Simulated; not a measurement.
# Ir, simple cubic: geometry optimisation

Method: DFT, PBE, plane waves (420 eV) with PAW, scalar-relativistic.

k-point mesh 13×13×13, Fermi-Dirac smearing 0.05 eV, starting moments 1.00 μB. Cell and atoms relax.

Starting structure:

```yaml
crystal:
  lattice:
    - [2.48152, 0.00000, 0.00000]
    - [0.00000, 2.48152, 0.00000]
    - [0.00000, 0.00000, 2.48152]
  atoms:
    - { symbol: Ir, position: [0.00000, 0.00000, 0.00000] }
```

**Question.** The pressure at the start is 34.2 GPa. By how much does the volume change?

**Answer.** From 15.28 to 17.01 Å³ per atom, 11.3 %. The final cell has a = 2.572 Å.

**Question.** How much energy does the relaxation gain?

**Answer.** 165.7 meV per atom.

**Question.** Which magnetic state does it end in?

**Answer.** non-magnetic.

Cost: a run of the PBE relaxation behind this took 9.7 s (wall time) on 2 threads of Arm Neoverse V1, with a peak memory of 0.28 GiB. The host was shared, so the time is rough. The program was a development build.
